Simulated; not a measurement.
The calculation used DFT PBE, scalar-relativistic, plane waves, PAW. All cells share a 420 eV cutoff and Γ-centred k meshes spaced about 0.3 Å⁻¹ or finer (0.25 for metals, 2π included). No spin polarisation in the final relaxations.

These are static total energies at zero pressure. All come from trial cells, and lower structures may exist.

Task: Which of these relaxed structures of MgCd₄S₃ is the lowest in energy?
A.

```xyz
8
Lattice="3.8450 0.0000 0.0000 -1.9225 3.3299 0.0000 0.0000 0.0000 14.6915" Properties=species:S:1:pos:R:3 pbc="T T T"
Mg    0.0000    0.0000    0.0000
Cd    1.9225    1.1100    5.7577
Cd    0.0000    2.2199    8.9337
Cd    1.9225    1.1100    3.0614
Cd    0.0000    2.2199   11.6301
S     0.0000    0.0000    7.3457
S     0.0000    2.2199    1.4576
S     1.9225    1.1100   13.2339
```

B.

```xyz
8
Lattice="4.0662 0.0000 0.0000 -2.0331 3.5214 0.0000 0.0000 0.0000 14.4382" Properties=species:S:1:pos:R:3 pbc="T T T"
Mg    0.0000    2.3476    3.8348
Cd    0.0000    0.0000    0.4511
Cd    2.0331    1.1738    7.2602
Cd    0.0000    0.0000   10.8762
Cd    0.0000    2.3476   13.0445
S     0.0000    0.0000    3.0337
S     0.0000    2.3476    6.2831
S     2.0331    1.1738    9.8073
```

C.

```xyz
8
Lattice="1.8783 1.0844 14.2010 -1.8783 1.0844 14.2010 0.0000 -2.1688 14.2010" Properties=species:S:1:pos:R:3 pbc="T T T"
Mg    0.0000    0.0000   21.3015
Cd    0.0000    0.0000    3.9250
Cd    0.0000    0.0000   38.6779
Cd    0.0000    0.0000   12.5344
Cd    0.0000    0.0000   30.0685
S     0.0000    0.0000    8.5730
S     0.0000    0.0000   34.0300
S     0.0000    0.0000    0.0000
```

D.

```xyz
8
Lattice="-1.9286 1.9286 11.5972 1.9286 -1.9286 11.5972 1.9286 1.9286 -11.5972" Properties=species:S:1:pos:R:3 pbc="T T T"
Mg    0.0000    0.0000    0.0000
Cd    0.0000    0.0000    5.3778
Cd    0.0000    0.0000   17.8165
Cd    0.0000    0.0000    8.8835
Cd    0.0000    0.0000   14.3108
S     0.0000    0.0000    2.6887
S     0.0000    0.0000   20.5057
S     0.0000    0.0000   11.5972
```

Result: A. It has space group P-3m1 (No. 164); the next, B, with space group P3m1 (No. 156), lies 24 meV/atom higher. Counting S atoms around Cd and Mg (those within 1.25 times the shortest such distance or 1.15 times the sum of covalent radii; the shortest distance is added where it is long for a bond; a slash parts the counts of unlike sites), the lowest has Mg 6, Cd 3 and the next has Mg 4, Cd 1/3/3 from 4.0 Å/4.

With atoms moved at random, P-3m1 came back. Without a clear test, and held by symmetry: P3m1, I4/mmm and R-3m. Some structure types and database cells were kept out of the candidates from the start, so a known form may be missing.

Timing: 8 of the runs behind this (PBE cell relaxation; inputs of 8 atoms) needed 46 s to 11 min of wall time each (median 2 min), on one thread of Intel Xeon Platinum 8259CL (Skylake/Cascade Lake). Launch command: `dft run input.yaml --threads 1 --pin off --max-ram 2560MiB --backend cpu --events-out ev --progress --plain --runs-dir out`. The hosts were shared, so the times are rough. The program was a development build.
